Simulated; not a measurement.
# ZrAl2N3: competing structures

Theory: DFT PBE, scalar-relativistic, plane waves, PAW. Settings: cutoff 420 eV, Γ-centred meshes spaced at most about 0.3 Å⁻¹, and about 0.25 Å⁻¹ or finer for metals (2π included), Gaussian smearing. No spin polarisation.

The zero of energy is the elements' standard structures at the same level (N₂ as a molecule); no fitted shifts are applied.

These are static total energies at zero pressure. Larger cells and other orderings weren't all tried, so the list isn't exhaustive. The k mesh leaves some 4 meV/atom of noise in the energy of each metallic cell. A magnetic state wasn't ruled out in cells without spin, among them P-3m1, P3m1, I4/mmm.

Invented guesses were relaxed alike, and ends that match in structure were merged. ΔE counts from the first row. Coordination counts N atoms around Al and Zr (those within 1.25 times the shortest such distance or 1.15 times the sum of covalent radii; a plus sign parts nearer from farther groups). The ends were matched against large subsets of the Crystallography Open Database and the Materials Project, so a missing match doesn't prove that a structure is unreported.

```
#                            reached from  type and space group  atoms  Å³/atom  coordination  ΔE (meV/atom)  gap on mesh (eV)  in databases
1    Zr and Al ordered on rock salt sites       P-3m1 (No. 164)      6      9.8    Zr 6, Al 6              0              0.00      no match
2  Zr and Al ordered on zinc blende sites        P3m1 (No. 156)      6     12.3    Zr 4, Al 4             39              0.00      no match
3    Zr and Al ordered on rock salt sites      I4/mmm (No. 139)      6     10.1  Zr 6, Al 1+5            120              0.00      no match
4          Zr/Al ordered on a cell of ZrN    P6_3/mmc (No. 194)     12     10.1    Zr 6, Al 6            341              0.00      no match
5          Zr/Al ordered on a cell of ZrN       P-6m2 (No. 187)     12     10.1    Zr 6, Al 6            347              0.00      no match
```

The lowest: Space group P-3m1 (No. 164), trigonal, a = 2.993 Å, c = 7.543 Å. Zr is surrounded by 6 N at 2.27 Å, 6 Zr at 2.99 Å and 6 Al at 3.12 Å; around Al lie 6 N at 2.06–2.09 Å, 9 Al at 2.92–2.99 Å and 3 Zr at 3.12 Å; N on a site of symmetry -3m is surrounded by 6 Al at 2.09 Å; around N on a site of symmetry 3m lie 3 Al at 2.06 Å and 3 Zr at 2.27 Å. Its energy over the elements is −1.21 eV/atom. Whether it is stable depends on the other phases of the system, which aren't compared here. An observed structure of this formula, if there is one, may be missing.

```yaml
crystal:
  lattice:
    - [2.99339, 0.00000, 0.00000]
    - [-1.49670, 2.59235, 0.00000]
    - [0.00000, 0.00000, 7.54298]
  atoms:
    - { symbol: Zr, position: [0.00000, 0.00000, 0.50000] }
    - { symbol: Al, position: [0.66667, 0.33333, 0.84422] }
    - { symbol: Al, position: [0.33333, 0.66667, 0.15578] }
    - { symbol: N, position: [0.00000, 0.00000, 0.00000] }
    - { symbol: N, position: [0.66667, 0.33333, 0.30397] }
    - { symbol: N, position: [0.33333, 0.66667, 0.69603] }
```

The second: Space group P3m1 (No. 156), trigonal, a = 3.250 Å, c = 8.077 Å. Around Zr lie 4 N at 2.10–2.19 Å; Al on its first site has 4 N at 1.93–1.95 Å; Al on its second site is surrounded by 4 N at 1.93–1.96 Å; N on its first site has 3 Al at 1.95 Å and 1 Zr at 2.19 Å; 2 more sites not described. Counting N atoms around Al and Zr, the first has Zr 6, Al 6 and the second has Zr 4, Al 4. Cells relaxed within their symmetry can be saddle points. Some candidate types were left out of the draw beforehand, so a known form may be missing.
